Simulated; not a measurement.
# GdInPt with hamiltonian.hubbard changed

All numbers are calculated (PBEsol, collinear spin, no spin-orbit coupling; PAW set soft_2, 420 eV, k-mesh 6×6×8), not measured. These are the settings of the reference run.

Cell:

```
Gd Pt In
1.0
     7.60952    0.00000    0.00000
    -3.80476    6.59004    0.00000
     0.00000    0.00000    3.85090
Gd Pt In
3 3 3
Direct
  0.59271 0.00000 0.50000
  0.00000 0.59271 0.50000
  0.40729 0.40729 0.50000
  0.33333 0.66667 0.00000
  0.66667 0.33333 0.00000
  0.00000 0.00000 0.50000
  0.25930 0.00000 0.00000
  0.00000 0.25930 0.00000
  0.74070 0.74070 0.00000
```

The reference run of this cell is solved again as a single point with these keys changed:

| key | reference run | changed run |
| --- | --- | --- |
| hamiltonian.hubbard | not typed | {sites: [{species: Gd, l: f, u_eff: 3.0}], double_counting: fll} |

How does the changed run end?



```
               quantity  reference run  changed run
         pressure (GPa)            0.0          0.2
   largest force (eV/Å)           0.00         0.05
   gap on the mesh (eV)           0.00         0.00
moment of the cell (μB)          21.37        21.95
```

The Hamiltonian isn't the same, so energies aren't compared. It took 15 iterations.

Caveats: the reference run: Gd without a U keeps its half-filled shell, but its 4f levels lie too near the Fermi level; the reference run: open f or d shells may hold a state above the lowest; a single point, atoms not relaxed again; a change of U can also leave the f or d shell in another state.

Cost: of two timed runs behind this (inputs of 9 atoms), the shorter took 35 s of wall time and the longer 4 min, on 8 threads of Arm Neoverse V2. Among them: PBEsol cell relaxation, 4 min. Launch command: `dft run input.yaml --threads 8 --pin off --max-ram 14336MiB --backend cpu --events-out ev --progress --plain --runs-dir out`. The hosts were shared, so the times are rough. The program was a development build.
